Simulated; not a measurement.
These are results of DFT PBE, scalar-relativistic, plane waves, PAW, and for the lanthanide a 4f-in-core norm-conserving potential, not measurements. Settings: cutoff 690 eV, Γ-centred meshes spaced at most about 0.3 Å⁻¹, and about 0.25 Å⁻¹ or finer for metals (2π included), Gaussian smearing. No spin polarisation.

All energies are static (0 K, no zero-point motion).

Two forms of Tm3CdIr were relaxed alike.

A.

Space group Pm-3m (No. 221). a = 5.341 Å, b = 5.341 Å, c = 5.341 Å, α = 90.00°, β = 90.00°, γ = 90.00°
| atom | site | symmetry | x | y | z |
| --- | --- | --- | --- | --- | --- |
| Tm | 3c | 4/mm.m | 0.0000 | 0.5000 | 0.5000 |
| Cd | 1b | m-3m | 0.5000 | 0.5000 | 0.5000 |
| Ir | 1a | m-3m | 0.0000 | 0.0000 | 0.0000 |

B.

Space group Pm-3m (No. 221). a = 5.300 Å, b = 5.300 Å, c = 5.300 Å, α = 90.00°, β = 90.00°, γ = 90.00°
```
atom  site  symmetry       x       y       z
  Tm    3d    4/mm.m  0.5000  0.0000  0.0000
  Cd    1b      m-3m  0.5000  0.5000  0.5000
  Ir    1a      m-3m  0.0000  0.0000  0.0000
```

Question: Which arrangement of the elements on these sites is preferred, and by what margin?

Answer: B is lower, by 1.23 eV/atom. The two share one framework of sites and differ in which element sits where. A has the antiperovskite type, space group Pm-3m (No. 221), 30.5 Å³/atom and no gap on its mesh; B has the antiperovskite type, space group Pm-3m (No. 221), 29.8 Å³/atom and no gap. Counting all near atoms (those within 1.25 times the shortest distance at each site; a plus sign parts nearer from farther groups), A has Tm 2, Cd 6, Ir 12+8 and B has Tm 2, Cd 12+8, Ir 6. In A, Tm has 2 Cd at 2.67 Å, 4 Ir at 3.78 Å and 8 Tm at 3.78 Å; Cd has 6 Tm at 2.67 Å; around Ir lie 12 Tm at 3.78 Å. In B, Tm is surrounded by 2 Ir at 2.65 Å, 4 Cd at 3.75 Å and 8 Tm at 3.75 Å; around Cd lie 12 Tm at 3.75 Å; Ir has 6 Tm at 2.65 Å. Both come from invented guesses.

Spin–orbit coupling, which can matter for Ir, is left out.

The lanthanide is trivalent by construction, without f bands, f moments or other valences.
